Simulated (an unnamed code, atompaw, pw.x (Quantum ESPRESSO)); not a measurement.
**Ra (Z = 88) (bcc): variants of one PAW (atompaw) potential in the solid**

Ra, PAW, made with atompaw 4.2.0.5 (PBE, scalar-relativistic). Core [Xe] 4f14 5d10, reference 6s2 6p6 6d0 7s2 7p0. Waves: 6s (bound): rc 3.00 bohr; 7s (bound): rc 3.00 bohr; 6p (bound): rc 2.25 bohr; 7p (bound, empty): rc 3.00 bohr; 6d (bound, empty): rc 3.00 bohr; 6d channel at 0.4 Ry: rc 3.00 bohr. Local part: ultrasoft scheme with l = 3 at 0 Ry, radius 2.55 bohr. Core correction: smooth core density matched at 1.95 bohr. Augmentation charge: besselshape compensation charge, radius 2.85 bohr; PAW radius 3.00 bohr; waves and projectors: custom polynom vanderbiltortho.

Crystal test: bcc Ra in pw.x 7.5, no spin, 9³ k-points, Fermi–Dirac smearing 0.01 Ry, cutoffs set for each file from its atomic test. The reference is all-electron LAPW (unnamed code) with the same functional, mesh and smearing; V0 and B0 come from Birch–Murnaghan fits to the pressures at five volumes. Errors are pseudo minus all-electron; Δ is the rms difference of the E(V) curves that follow from these fits, minima aligned, over ±6 % about the mean V0. Mesh and smearing are coarse, so the numbers serve the comparison and aren't converged zero-temperature values; the lattice is a test structure that the element need not adopt.

All-electron: a0 = 5.221 Å (V0 = 71.15 Å³/atom), B0 = 7.5 GPa.

Base: The logarithmic derivative shows an extra or strongly shifted pseudo pole above the reference energy (s near 0.67 Ry).

2 further variants are left out: they gave no file fit for a test, a broken result, the same result as the base, or pressures whose basis-set error rivals the error shown.

| change | cutoffs (Ry) | pw.x | a0 (Å) | a0 error (%) | B0 error (%) | Δ (meV/atom) | mean pressure error (GPa) |
| --- | --- | --- | --- | --- | --- | --- | --- |
| base | 40/400 | converged | 5.217 | -0.08 | -0.3 | 0.3 | -0.02 |
| local potential troulliermartins scheme with l = 3 at 0 Ry, radius 2.55 bohr | 40/400 | converged | 5.220 | -0.01 | +0.4 | 0.0 | -0.00 |
| wave 6p (bound): rc 2.25 bohr becomes 6p (bound): rc 2.74 bohr | 40/400 | converged | 5.217 | -0.08 | -0.2 | 0.3 | -0.02 |

Task: Give the row for: wave 6d channel at 0.4 Ry: rc 3.00 bohr becomes 6d channel at 0.55 Ry: rc 3.00 bohr.

Result: pw.x: converged; mean pressure error (GPa): -0.02; a0 (Å): 5.217; a0 error (%): -0.08; B0 error (%): -0.7; Δ (meV/atom): 0.3.

Run times: 4 of the runs behind this (atompaw) needed 13 to 14 s of wall time each, on one thread of Intel Xeon Platinum 8375C. Launch command: `atompaw < Ra.input > Ra.log`. The hosts were shared with other jobs, which can slow a run.
